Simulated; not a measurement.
Computed with an electronic-structure code, DFT PBE, scalar-relativistic, plane waves, PAW. All cells share a 420 eV cutoff and Γ-centred k meshes spaced at most about 0.3 Å⁻¹ (2π included). No spin polarisation in the final relaxations.

These are static total energies at zero pressure. All come from trial cells, and lower structures may exist.

Question: Which of these relaxed structures of SiGe3O8 is the lowest in energy?
A.

```cif
data_structure
_symmetry_space_group_name_H-M 'P3m1'
_symmetry_Int_Tables_number 156
_cell_length_a 5.5572
_cell_length_b 5.5572
_cell_length_c 9.1020
_cell_angle_alpha 90.000
_cell_angle_beta 90.000
_cell_angle_gamma 120.000
_cell_volume 243.43
loop_
_atom_site_label
_atom_site_type_symbol
_atom_site_symmetry_multiplicity
_atom_site_Wyckoff_symbol
_atom_site_fract_x
_atom_site_fract_y
_atom_site_fract_z
_atom_site_occupancy
Si1 Si 1 a 0.00000 0.00000 0.93838 1
Ge1 Ge 1 c 0.66667 0.33333 0.05403 1
Ge2 Ge 1 a 0.00000 0.00000 0.57055 1
Ge3 Ge 1 c 0.66667 0.33333 0.43478 1
O1 O 1 c 0.66667 0.33333 0.24466 1
O2 O 1 a 0.00000 0.00000 0.76071 1
O3 O 3 d 0.83944 0.67888 0.99533 1
O4 O 3 d 0.83304 0.16696 0.50363 1
```

B.

```cif
data_structure
_symmetry_space_group_name_H-M 'C2/m'
_symmetry_Int_Tables_number 12
_cell_length_a 8.8291
_cell_length_b 5.7058
_cell_length_c 4.4296
_cell_angle_alpha 90.000
_cell_angle_beta 90.205
_cell_angle_gamma 90.000
_cell_volume 223.15
loop_
_atom_site_label
_atom_site_type_symbol
_atom_site_symmetry_multiplicity
_atom_site_Wyckoff_symbol
_atom_site_fract_x
_atom_site_fract_y
_atom_site_fract_z
_atom_site_occupancy
Si1 Si 2 a 0.00000 0.00000 0.00000 1
Ge1 Ge 2 b 0.50000 0.00000 0.00000 1
Ge2 Ge 4 f 0.25000 0.75000 0.50000 1
O1 O 4 i 0.84785 0.00000 0.70681 1
O2 O 4 i 0.35094 0.00000 0.68523 1
O3 O 8 j 0.59446 0.26276 0.81232 1
```

Answer: B. It has Si and Ge ordered on rutile sites, space group C2/m (No. 12); the next, A, with space group P3m1 (No. 156), lies 44 meV/atom higher. Counting O atoms around Ge and Si (those within 1.25 times the shortest such distance or 1.15 times the sum of covalent radii), the lowest has Si 6, Ge 6 and the next has Si 4, Ge 4.

With atoms moved at random, C2/m came back. Other cells relaxed within their symmetry can be saddle points. Some structure types and database cells were kept out of the candidates from the start, so a known form may be missing.

Run times: of two of the runs behind this (PBE cell relaxation; inputs of 12 atoms), the shorter took 70 s of wall time and the longer 3.4 min, on one thread of Arm Neoverse V1. Launch command: `dft run input.yaml --threads 1 --pin off --max-ram 2560MiB --backend cpu --events-out ev --progress --plain --runs-dir out`. The hosts were shared with other jobs. The program was a development build.
